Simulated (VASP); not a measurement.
Input and output of a VASP PBE single-point calculation on CaS (strained CsCl)

INCAR

```
LASPH = .TRUE.
NSW = 0
LCHARG = .FALSE.
IBRION = -1
ENCUT = 520
NBANDS = 15
PREC = Accurate
GGA = PE
NELM = 120
LREAL = .FALSE.
LWAVE = .FALSE.
ISMEAR = -1
ISIF = 2
EDIFF = 1E-7
SIGMA = 0.02
```

KPOINTS

```
KPOINTS created by Atomic Simulation Environment
0
Gamma
8 8 8
0 0 0
```

KPOINTS_OPT

```
special points
5
Reciprocal
0.0000000000 0.0000000000 0.0000000000 1
0.0000000000 0.5000000000 0.0000000000 1
0.5000000000 0.5000000000 0.0000000000 1
0.5000000000 0.5000000000 0.5000000000 1
0.0000000000 0.5000000000 0.5000000000 1
```

POSCAR

```
Ca S
 1.0000000000000000
     3.3423107234999998    0.0000000000000000    0.0000000000000000
     0.0000000000000000    3.3423107234999998    0.0000000000000000
     0.0000000000000000    0.0000000000000000    3.3423107234999998
 Ca  S
   1   1
Cartesian
  0.0000000000000000  0.0000000000000000  0.0000000000000000
  1.6711553617499997  1.6711553617499997  1.6711553617499997
```

VASP ran with the recommended PBE PAW datasets (16 valence electrons in the cell).

Command

```
mpirun -np 1 vasp_std
```

OSZICAR

```
N       E                     dE             d eps       ncg     rms          rms(c)
DAV:   1     0.112675548252E+03    0.11268E+03   -0.77675E+03  1050   0.103E+03
DAV:   2    -0.543802767511E+01   -0.11811E+03   -0.11110E+03  1246   0.265E+02
DAV:   3    -0.954841471917E+01   -0.41104E+01   -0.40579E+01  1381   0.476E+01
DAV:   4    -0.970635121364E+01   -0.15794E+00   -0.15786E+00  1525   0.820E+00
DAV:   5    -0.970739117360E+01   -0.10400E-02   -0.10399E-02  1360   0.687E-01    0.598E+00
DAV:   6    -0.948652359153E+01    0.22087E+00   -0.24652E-01  1170   0.328E+00    0.394E+00
DAV:   7    -0.946895065785E+01    0.17573E-01   -0.98824E-02  1459   0.215E+00    0.188E+00
DAV:   8    -0.947090763000E+01   -0.19570E-02   -0.20305E-02  1176   0.112E+00    0.297E-01
DAV:   9    -0.947037956186E+01    0.52807E-03   -0.12928E-03  1324   0.366E-01    0.698E-02
DAV:  10    -0.947050962691E+01   -0.13007E-03   -0.16351E-04  1356   0.836E-02    0.379E-02
DAV:  11    -0.947053883150E+01   -0.29205E-04   -0.43086E-05  1246   0.534E-02    0.218E-02
DAV:  12    -0.947053913247E+01   -0.30097E-06   -0.20521E-06  1461   0.113E-02    0.695E-03
DAV:  13    -0.947053900971E+01    0.12276E-06   -0.40082E-07  1288   0.600E-03    0.130E-03
DAV:  14    -0.947053883224E+01    0.17747E-06   -0.32268E-08   805   0.197E-03    0.232E-04
DAV:  15    -0.947053886819E+01   -0.35957E-07   -0.38623E-09   630   0.596E-04
   1 F= -.94705389E+01 E0= -.94705389E+01  d E =-.125317E-11
       N       E                     dE             ncg
DAV:   1     0.686206130438E+03   -0.25776E+04      150
DAV:   2     0.133298639004E+03   -0.55291E+03      192
DAV:   3     0.114567033328E+03   -0.18732E+02      178
DAV:   4     0.113480769519E+03   -0.10863E+01      233
DAV:   5     0.113467885092E+03   -0.12884E-01      171
DAV:   6     0.113467339593E+03   -0.54550E-03      245
DAV:   7     0.113467335684E+03   -0.39097E-05      165
DAV:   8     0.113467335594E+03   -0.90074E-07      189
```

From OUTCAR

```
k-points           NKPTS =     35   k-points in BZ     NKDIM =     35   number of bands    NBANDS=     15

   NELECT =      16.0000    total number of electrons

   dimension x,y,z NGX =    28 NGY =   28 NGZ =   28
   dimension x,y,z NGXF=    56 NGYF=   56 NGZF=   56

  energy-cutoff  :      520.00
  volume of cell :       37.34
      direct lattice vectors                 reciprocal lattice vectors
     3.342310723  0.000000000  0.000000000     0.299194205  0.000000000  0.000000000
     0.000000000  3.342310723  0.000000000     0.000000000  0.299194205  0.000000000
     0.000000000  0.000000000  3.342310723     0.000000000  0.000000000  0.299194205

 k-points in reciprocal lattice and weights: KPOINTS created by Atomic Simulation Env
   0.00000000  0.00000000  0.00000000       0.002
   0.12500000  0.00000000  0.00000000       0.012
   0.25000000  0.00000000  0.00000000       0.012
   0.37500000  0.00000000  0.00000000       0.012
   0.50000000  0.00000000  0.00000000       0.006
   0.12500000  0.12500000  0.00000000       0.023
   0.25000000  0.12500000  0.00000000       0.047
   0.37500000  0.12500000  0.00000000       0.047
   ...

 E-fermi :   6.2215

 k-point     1 :       0.0000    0.0000    0.0000
  band No.  band energies     occupation
      1     -34.7729      2.00000
      2     -15.6561      2.00000
      3     -15.6561      2.00000
      4     -15.6561      2.00000
      5      -7.4249      2.00000
      6       4.9622      2.00000
      7       4.9622      2.00000
      8       4.9622      2.00000
      9       6.8759      0.00000
     10       6.8759      0.00000
     11       9.9747      0.00000
     12      11.1504      0.00000
     13      11.1504      0.00000
     14      11.1504      0.00000
     15      16.0615      0.00000

 k-point     2 :       0.1250    0.0000    0.0000
  band No.  band energies     occupation
      1     -34.7674      2.00000
      2     -15.7237      2.00000
      3     -15.6501      2.00000
      4     -15.6501      2.00000
      5      -7.2775      2.00000
      6       3.8551      2.00000
      7       4.9097      2.00000
      8       4.9097      2.00000
      9       7.0171      0.00000
     10       7.6728      0.00000
     11      10.6484      0.00000
     12      11.2101      0.00000
     13      11.2373      0.00000
     14      11.2373      0.00000
     15      15.5007      0.00000

 k-point     3 :       0.2500    0.0000    0.0000
  band No.  band energies     occupation
      1     -34.7542      2.00000
      2     -15.8821      2.00000
      3     -15.6354      2.00000
      4     -15.6354      2.00000
      5      -6.8948      2.00000
      6       2.2200      2.00000
      7       4.7808      2.00000
      8       4.7808      2.00000
      9       7.4081      0.00000
     10       8.9638      0.00000
     11      11.3612      0.00000
     12      11.5190      0.00000
     13      11.5190      0.00000
     14      11.8472      0.00000
     15      14.2637      0.00000

 k-point     4 :       0.3750    0.0000    0.0000
  band No.  band energies     occupation
      1     -34.7409      2.00000
      2     -16.0344      2.00000
      3     -15.6207      2.00000
      4     -15.6207      2.00000
      5      -6.4574      2.00000
      6       0.9558      2.00000
      7       4.6496      2.00000
      8       4.6496      2.00000
      9       7.9120      0.00000
     10      10.4974      0.00000
     11      11.5236      0.00000
     12      11.9635      0.00000
     13      11.9635      0.00000
     14      12.4903      0.00000
     15      13.0667      0.00000

 k-point     5 :       0.5000    0.0000    0.0000
  band No.  band energies     occupation
      1     -34.7353      2.00000
      2     -16.0959      2.00000
      3     -15.6146      2.00000
      4     -15.6146      2.00000
      5      -6.2522      2.00000
      6       0.4676      2.00000
      7       4.5947      2.00000
      8       4.5947      2.00000
      9       8.1801      0.00000
     10      11.5946      0.00000
     11      11.6639      0.00000
     12      12.2446      0.00000
     13      12.2446      0.00000
     14      12.2658      0.00000
     15      12.5425      0.00000

 k-point     6 :       0.1250    0.1250    0.0000
  band No.  band energies     occupation
      1     -34.7620      2.00000
      2     -15.7270      2.00000
      3     -15.7047      2.00000
      4     -15.6441      2.00000
      5      -7.1431      2.00000
      6       3.7608      2.00000
      7       4.0366      2.00000
      8       4.8881      2.00000
      9       7.4307      0.00000
     10       8.1581      0.00000
     11      10.5708      0.00000
     12      10.8707      0.00000
     13      11.6470      0.00000
     14      11.8753      0.00000
     15      15.5493      0.00000

 k-point     7 :       0.2500    0.1250    0.0000
  band No.  band energies     occupation
      1     -34.7489      2.00000
      2     -15.8717      2.00000
      3     -15.6955      2.00000
      4     -15.6298      2.00000
      5      -6.7959      2.00000
      6       2.3145      2.00000
      7       4.0219      2.00000
      8       4.8275      2.00000
      9       7.7975      0.00000
     10       9.2938      0.00000
     11      10.6863      0.00000
     12      10.7511      0.00000
     13      11.9535      0.00000
     14      12.9335      0.00000
     15      14.7087      0.00000

 k-point     8 :       0.3750    0.1250    0.0000
  band No.  band energies     occupation
      1     -34.7357      2.00000
      2     -16.0195      2.00000
      3     -15.6775      2.00000
      4     -15.6154      2.00000
      5      -6.4031      2.00000
      6       1.1181      2.00000
      7       4.0829      2.00000
      8       4.7556      2.00000
      9       8.1024      0.00000
     10      10.5707      0.00000
     11      10.9152      0.00000
     12      11.0919      0.00000
     13      11.9765      0.00000
     14      13.4136      0.00000
     15      13.7839      0.00000

 k-point     9 :       0.5000    0.1250    0.0000
  band No.  band energies     occupation
      1     -34.7302      2.00000
      2     -16.0794      2.00000
      3     -15.6700      2.00000
      4     -15.6094      2.00000
      5      -6.2209      2.00000
      6       0.6588      2.00000
      7       4.1016      2.00000
      8       4.7227      2.00000
      9       8.2406      0.00000
     10      11.1150      0.00000
     11      11.1659      0.00000
     12      11.5267      0.00000
     13      11.8411      0.00000
     14      13.2680      0.00000
     15      13.6413      0.00000

 k-point    10 :       0.2500    0.2500    0.0000
  band No.  band energies     occupation
      1     -34.7361      2.00000
      2     -15.8631      2.00000
      3     -15.8206      2.00000
      4     -15.6162      2.00000
      5      -6.5439      2.00000
      6       2.3338      2.00000
      7       2.9666      2.00000
      8       4.9371      2.00000
      9       8.2000      0.00000
     10      10.0983      0.00000
     11      10.1327      0.00000
     12      10.2531      0.00000
     13      11.9035      0.00000
     14      13.6339      0.00000
     15      15.6086      0.00000

 k-point    11 :       0.3750    0.2500    0.0000
  band No.  band energies     occupation
      1     -34.7232      2.00000
      2     -15.9836      2.00000
      3     -15.8120      2.00000
      4     -15.6026      2.00000
      5      -6.2670      2.00000
      6       1.5368      2.00000
      7       3.0310      2.00000
      8       5.0386      2.00000
      9       8.1554      0.00000
     10      10.1441      0.00000
     11      10.1693      0.00000
     12      11.0667      0.00000
     13      11.3460      0.00000
     14      13.4467      0.00000
     15      15.0960      0.00000

 k-point    12 :       0.5000    0.2500    0.0000
  band No.  band energies     occupation
      1     -34.7178      2.00000
      2     -16.0393      2.00000
      3     -15.8014      2.00000
      4     -15.5969      2.00000
      5      -6.1425      2.00000
      6       1.1660      2.00000
      7       3.1433      2.00000
      8       5.0771      2.00000
      9       8.0528      0.00000
     10      10.2980      0.00000
     11      10.3013      0.00000
     12      10.8971      0.00000
     13      11.4869      0.00000
     14      13.6662      0.00000
     15      14.5514      0.00000

 k-point    13 :       0.3750    0.3750    0.0000
  band No.  band energies     occupation
      1     -34.7106      2.00000
      2     -15.9553      2.00000
      3     -15.9349      2.00000
      4     -15.5897      2.00000
      5      -6.1222      2.00000
      6       1.9168      2.00000
      7       2.3040      2.00000
      8       5.3736      2.00000
      9       7.6650      0.00000
     10       9.7028      0.00000
     11       9.8443      0.00000
     12      10.4649      0.00000
     13      11.7449      0.00000
     14      13.3241      0.00000
     15      15.8236      0.00000

 ...

  Total        2.3772515      2.3772515      2.3772515      0.0000000      0.0000000      0.0000000
  in kB      102.0105887    102.0105887    102.0105887      0.0000000      0.0000000      0.0000000
  external PRESSURE =     102.0105887 kB  Pullay stress =       0.0000000 kB

 POSITION                                       TOTAL-FORCE (eV/Angst)
 -----------------------------------------------------------------------------------
      0.00000      0.00000      0.00000         0.000000      0.000000      0.000000
      1.67116      1.67116      1.67116         0.000000      0.000000      0.000000
 -----------------------------------------------------------------------------------
    total drift:                               -0.000000      0.000000      0.000000

  FREE ENERGIE OF THE ION-ELECTRON SYSTEM (eV)
  ---------------------------------------------------
  free  energy   TOTEN  =        -9.4705388682 eV

  energy  without entropy=       -9.4705388682  energy(sigma->0) =       -9.47053887
```

```yaml
gap_between_bands_v_and_c: 1.10 eV
least_direct_gap: 1.17 eV
pressure: 10.2 GPa
```

Band v is the last that the valence electrons fill when counted band by band, and c is the next.

The run took about 21 s on one core of a shared host (Intel Xeon Platinum 8488C) and held 0.17 GiB at most.
